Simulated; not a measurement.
The calculation used DFT PBE, scalar-relativistic, plane waves, PAW. Settings: cutoff 420 eV, Γ-centred meshes spaced at most about 0.3 Å⁻¹ (2π included), Gaussian smearing. No spin polarisation.

Temperature and zero-point effects are left out.

Question: Order these relaxed structures of BeZn₂O₃ by energy, lowest first, with the energy over the lowest of them.
A.

Space group Cmc2_1 (No. 36). a = 2.956 Å, b = 5.855 Å, c = 15.343 Å, α = 90.00°, β = 90.00°, γ = 90.00°
| atom | site | symmetry | x | y | z |
| --- | --- | --- | --- | --- | --- |
| Be | 4a | m.. | 0.5000 | 0.2486 | 0.0083 |
| Zn | 4a | m.. | 0.5000 | 0.2566 | 0.3394 |
| Zn | 4a | m.. | 0.5000 | 0.0668 | 0.6617 |
| O | 4a | m.. | 0.5000 | 0.2479 | 0.1119 |
| O | 4a | m.. | 0.5000 | 0.2486 | 0.4671 |
| O | 4a | m.. | 0.5000 | 0.0577 | 0.7891 |

B.

Space group Imm2 (No. 44). a = 3.025 Å, b = 9.210 Å, c = 4.421 Å, α = 90.00°, β = 90.00°, γ = 90.00°
```tsv
atom	site	symmetry	x	y	z
Be	2a	mm2	0.0000	0.0000	0.0077
Zn	4d	m..	0.5000	0.1616	0.5041
O	4d	m..	0.5000	0.3521	0.7151
O	2b	mm2	0.5000	0.0000	0.8039
```

C.

Space group P-3m1 (No. 164). a = 2.889 Å, b = 2.889 Å, c = 7.294 Å, α = 90.00°, β = 90.00°, γ = 120.00°
```json
{"atom": "Be", "site": "1a", "symmetry": "-3m.", "x": "0.0000", "y": "0.0000", "z": "0.0000"}
{"atom": "Zn", "site": "2d", "symmetry": "3m.", "x": "0.3333", "y": "0.6667", "z": "0.6793"}
{"atom": "O", "site": "1b", "symmetry": "-3m.", "x": "0.0000", "y": "0.0000", "z": "0.5000"}
{"atom": "O", "site": "2d", "symmetry": "3m.", "x": "0.3333", "y": "0.6667", "z": "0.1371"}
```

Answer: B (0 meV/atom), A (56 meV/atom), C (327 meV/atom). Counting O atoms around Be and Zn (those within 1.25 times the shortest such distance or 1.15 times the sum of covalent radii, 1.27 where that leaves under three; the shortest distance is added where it exceeds 1.18 times the sum of covalent radii): B has Be 4, Zn 4; A has Be 3, Zn 4; C has Be 6 from 1.9 Å, Zn 6. Origin: A, invented, then shaken at random and relaxed again; B and C, invented. The lowest form computed isn't among them: it has Be and Zn ordered on wurtzite sites, space group Cmc2_1 (No. 36), 10.2 Å³/atom and lies 40 meV/atom below the best shown.

Cells relaxed within their symmetry can be saddle points. Some candidate types were left out of the draw beforehand, so a known form may be missing.
